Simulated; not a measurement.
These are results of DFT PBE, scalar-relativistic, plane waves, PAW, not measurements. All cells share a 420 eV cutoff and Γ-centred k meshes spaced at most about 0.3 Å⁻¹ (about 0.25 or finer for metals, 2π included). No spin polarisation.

All energies are static (0 K, no zero-point motion).

Question: Which of these relaxed structures of HfCl6 is the lowest in energy?
A.

```cif
data_structure
_symmetry_space_group_name_H-M 'P3m1'
_symmetry_Int_Tables_number 156
_cell_length_a 7.7610
_cell_length_b 7.7610
_cell_length_c 6.8391
_cell_angle_alpha 90.000
_cell_angle_beta 90.000
_cell_angle_gamma 120.000
_cell_volume 356.75
loop_
_atom_site_label
_atom_site_type_symbol
_atom_site_symmetry_multiplicity
_atom_site_Wyckoff_symbol
_atom_site_fract_x
_atom_site_fract_y
_atom_site_fract_z
_atom_site_occupancy
Hf1 Hf 1 a 0.00000 0.00000 0.15018 1
Cl1 Cl 3 d 0.83801 0.16199 0.03614 1
Cl2 Cl 1 b 0.33333 0.66667 0.34220 1
Cl3 Cl 1 a 0.00000 0.00000 0.48879 1
Cl4 Cl 1 b 0.33333 0.66667 0.63513 1
```

B.

```cif
data_structure
_symmetry_space_group_name_H-M 'R-3:H'
_symmetry_Int_Tables_number 148
_cell_length_a 7.3469
_cell_length_b 7.3469
_cell_length_c 16.2133
_cell_angle_alpha 90.000
_cell_angle_beta 90.000
_cell_angle_gamma 120.000
_cell_volume 757.90
loop_
_atom_site_label
_atom_site_type_symbol
_atom_site_symmetry_multiplicity
_atom_site_Wyckoff_symbol
_atom_site_fract_x
_atom_site_fract_y
_atom_site_fract_z
_atom_site_occupancy
Hf1 Hf 3 a 0.00000 0.00000 0.00000 1
Cl1 Cl 18 f 0.76729 0.07752 0.08258 1
```

C.

```cif
data_structure
_symmetry_space_group_name_H-M 'P2/c'
_symmetry_Int_Tables_number 13
_cell_length_a 11.0274
_cell_length_b 8.0744
_cell_length_c 6.5577
_cell_angle_alpha 90.000
_cell_angle_beta 101.648
_cell_angle_gamma 90.000
_cell_volume 571.87
loop_
_atom_site_label
_atom_site_type_symbol
_atom_site_symmetry_multiplicity
_atom_site_Wyckoff_symbol
_atom_site_fract_x
_atom_site_fract_y
_atom_site_fract_z
_atom_site_occupancy
Hf1 Hf 2 e 0.00000 0.85496 0.75000 1
Cl1 Cl 2 f 0.50000 0.27880 0.25000 1
Cl2 Cl 2 f 0.50000 0.52660 0.25000 1
Cl3 Cl 4 g 0.85458 0.66948 0.57573 1
Cl4 Cl 4 g 0.87672 0.89916 0.02887 1
```

Answer: C. The next of these, A, lies 26 meV/atom higher. Forms: C P2/c; A P3m1; B R-3. Counting Cl atoms around Hf (those within 1.25 times the shortest such distance or 1.15 times the sum of covalent radii, 1.27 where that leaves under three): C has Hf 6; A has Hf 4; B has Hf 6. C holds Cl–Cl pairs (shortest 2.00 Å); A holds Cl–Cl pairs (shortest 2.00 Å) (bonds between like non-metal atoms; other contacts aren't counted). All come from invented guesses. The lowest form computed isn't among them: it has space group P1 (No. 1), 40.5 Å³/atom and lies 16 meV/atom below the best shown.

The k mesh leaves some 4 meV/atom of noise in the energy of each metallic cell. No dispersion correction is applied, so the spacing and binding between layers, chains or molecules are poorly described (P2/c, P3m1, R-3), and this can change margins and order among such cells. Spin–orbit coupling, which can matter for Hf, is left out. Cells relaxed within their symmetry can be saddle points. Some structure types and database cells were kept out of the candidates from the start, so a known form may be missing.
